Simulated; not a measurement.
Theory: DFT PBE, scalar-relativistic, plane waves, PAW. All cells share a 420 eV cutoff and Γ-centred k meshes spaced at most about 0.3 Å⁻¹ (about 0.25 or finer for metals, 2π included). No spin polarisation.

All energies are static (0 K, no zero-point motion).

Two forms of Si3N2 were relaxed alike.

A.

```yaml
crystal:
  lattice:
    - [2.86035, 0.00000, 0.00000]
    - [-1.43017, 2.47713, 0.00000]
    - [0.00000, 0.00000, 9.43982]
  atoms:
    - { symbol: Si, position: [0.00000, 0.00000, 0.00000] }
    - { symbol: Si, position: [0.33333, 0.66667, 0.76608] }
    - { symbol: Si, position: [0.66667, 0.33333, 0.23392] }
    - { symbol: N, position: [0.33333, 0.66667, 0.29756] }
    - { symbol: N, position: [0.66667, 0.33333, 0.70244] }
```

B.

```yaml
crystal:
  lattice:
    - [2.88613, 0.00000, 0.00000]
    - [-1.44307, 2.49946, 0.00000]
    - [0.00000, 0.00000, 19.77567]
  atoms:
    - { symbol: Si, position: [0.00000, 0.00000, 0.93929] }
    - { symbol: Si, position: [0.00000, 0.00000, 0.06071] }
    - { symbol: Si, position: [0.33333, 0.66667, 0.67381] }
    - { symbol: Si, position: [0.66667, 0.33333, 0.32619] }
    - { symbol: Si, position: [0.33333, 0.66667, 0.55096] }
    - { symbol: Si, position: [0.66667, 0.33333, 0.44904] }
    - { symbol: N, position: [0.66667, 0.33333, 0.91078] }
    - { symbol: N, position: [0.33333, 0.66667, 0.08922] }
    - { symbol: N, position: [0.00000, 0.00000, 0.70254] }
    - { symbol: N, position: [0.00000, 0.00000, 0.29746] }
```

**Question.** Which form is favoured at zero pressure, and by what margin per atom?

**Answer.** B is lower, by 128 meV/atom. A has space group P-3m1 (No. 164), 13.4 Å³/atom and no gap on its mesh; B has space group P-3m1 (No. 164), 14.3 Å³/atom and no gap. Counting N atoms around Si (those within 1.25 times the shortest such distance or 1.15 times the sum of covalent radii, 1.27 where that leaves under three; the shortest distance is added where it exceeds 1.18 times the sum of covalent radii; a slash parts the counts of unlike sites), A has Si 3/6 from 3.3 Å and B has Si 3/3 from 3.4 Å. B holds Si–Si pairs (shortest 2.40 Å); in A the shortest Si–Si distance is 2.76 Å, near bonding range too. Both come from invented guesses. The lowest form computed isn't among them: it has space group Cmc2_1 (No. 36), 14.0 Å³/atom and lies 163 meV/atom below the best shown.

No dispersion correction is applied, so the spacing and binding between layers, chains or molecules are poorly described (P-3m1 at 13.4 Å³/atom, P-3m1 at 14.3 Å³/atom), and this can change margins and order among such cells. Cells relaxed within their symmetry can be saddle points. Some types were kept out of the candidates beforehand, so the set may lack a known form.
